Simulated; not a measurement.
The cell is a 15-atom cell of La4Sc2O9 built on the B-type structure (relaxed group C2/m); cell and atoms were relaxed with r2SCAN. Space group C2/m (No. 12), monoclinic; a = 14.741 Å, b = 3.552 Å, c = 8.851 Å, β = 100.7° in the conventional setting, 15.18 Å³ an atom. Sc has 6 O at 2.04–2.51 Å; La has 7 O at 2.33–2.63 Å; La has 6 O at 2.37–2.52 Å; O has 2 Sc at 2.51 Å and 3 La at 2.52–2.63 Å; O has 4 La at 2.33–2.44 Å; O has 2 Sc at 2.14 Å and 2 La at 2.46–2.60 Å; O has 2 Sc at 2.04–2.08 Å and 2 La at 2.33 Å; O has 4 La at 2.53 Å.

```cif
data_structure
_symmetry_space_group_name_H-M 'P 1'
_symmetry_Int_Tables_number 1
_cell_length_a 7.5814
_cell_length_b 7.5814
_cell_length_c 8.8510
_cell_angle_alpha 100.423
_cell_angle_beta 100.423
_cell_angle_gamma 27.095
_cell_volume 227.67
loop_
_atom_site_label
_atom_site_type_symbol
_atom_site_fract_x
_atom_site_fract_y
_atom_site_fract_z
_atom_site_occupancy
Sc1 Sc 0.61311 0.61311 0.50833 1
Sc2 Sc 0.38689 0.38689 0.49167 1
La1 La 0.03282 0.03282 0.81405 1
La2 La 0.70272 0.70272 0.16563 1
La3 La 0.29728 0.29728 0.83437 1
La4 La 0.96718 0.96718 0.18595 1
O1 O 0.14154 0.14154 0.32178 1
O2 O 0.82597 0.82597 0.01512 1
O3 O 0.84447 0.84447 0.36281 1
O4 O 0.48982 0.48982 0.35942 1
O5 O 0.51018 0.51018 0.64058 1
O6 O 0.50000 0.50000 0.00000 1
O7 O 0.17403 0.17403 0.98488 1
O8 O 0.15553 0.15553 0.63719 1
O9 O 0.85846 0.85846 0.67822 1
```

The questions ask for values computed with an electronic-structure code on this geometry. Non-magnetic throughout. Whether this structure exists isn't addressed.

Problem. What gap does PBE give, and where are the band edges?

Solution. PBE gives an indirect gap of 3.39 eV, from L₂ to Y₂; the least direct gap is 3.55 eV at Y₂.

Problem. What does r2SCAN give for the gap (8×8×4 mesh)?

Solution. With r2SCAN the valence top lies at L₂ and the conduction bottom at Y₂, 3.82 eV higher; the smallest vertical gap, at Y₂, is 3.98 eV. The gap differs by +0.43 eV from PBE's.

Problem. Estimate the gap with HSE06 on 4×4×2.

Solution. With HSE06 the valence top lies at L₂ and the conduction bottom at Y₂, 4.86 eV higher; the smallest vertical gap, at Y₂, is 5.01 eV. The gap differs by +1.47 eV from PBE's.

Problem. What does PBE0 give for the gap (4×4×2 mesh)?

Solution. The PBE0 gap is indirect, 5.62 eV (L₂ to Y₂), below the direct gap of 5.76 eV at Y₂. The gap differs by +2.23 eV from PBE's.

Problem. What do these levels agree on?

Solution. r2SCAN covers 29 % of the step from PBE to HSE06. Among these functionals the gap stays indirect.

The meshes of the hybrids are coarse, so their gaps aren't converged to the digits shown.

Time and hardware: 7 timed runs behind this (inputs of 15 atoms) needed 13 s to 2.4 min of wall time each (median 48 s), on one NVIDIA H100 GPU, with 2 threads of AMD EPYC 7R13 (Zen 3). For example: PBE band structure, 13 s; r2SCAN single point, 14 s; r2SCAN relaxation, 48 s; PBE relaxation, 77 s; HSE06 single point, 1.9 min; PBE0 single point, 2.4 min. Each time covers all that its run computed. The hosts were shared, so the times are rough. The program was a development build.
